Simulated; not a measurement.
Stackings of close-packed layers of BaO (tetrahedral net, letters for double layers), each relaxed to a stress under 0.05 GPa; h and k mark layers whose two neighbours have the same or different letters; energies count from the stacking AB (P6_3mc).

Method: DFT PBE, scalar-relativistic, plane waves, PAW.

Cutoff 420 eV, Gaussian smearing of 0.02 eV, energies at zero smearing, symmetry of each start kept, no spin polarisation.

| start | atoms | k mesh | excess energy (meV/atom) | spacing of like layers (Å) | a (Å) | gap on the mesh (eV) |
| --- | --- | --- | --- | --- | --- | --- |
| ABC (kkk) | 6 | 9×9×3 | 25.8 | 3.432 | 4.210 | 2.34 |
| ABCB (hkhk) | 8 | 9×9×2 | 15.2 | 3.370 | 4.253 | 2.29 |
| ABCACB (hkkhkk) | 12 | 9×9×2 | 19.0 | 3.396 | 4.236 | 2.31 |
| ABABC (khhkk) | 10 | 9×9×2 | 17.6 | 3.388 | 4.242 | 2.28 |
| ABACACB (hhkhhkk) | 14 | 9×9×2 | 13.4 | 3.361 | 4.260 | 2.25 |

Spin-orbit coupling is left out, which matters for the bands of heavy elements. An odd mesh misses points on the zone edge, so a gap read on it can be too wide.

The reference crystal is the wurtzite form of BaO, which isn't its usual structure.

Cost: 5 runs of about 10 core-minutes in all, on AMD EPYC 9R45 (Zen 5) (shared hosts).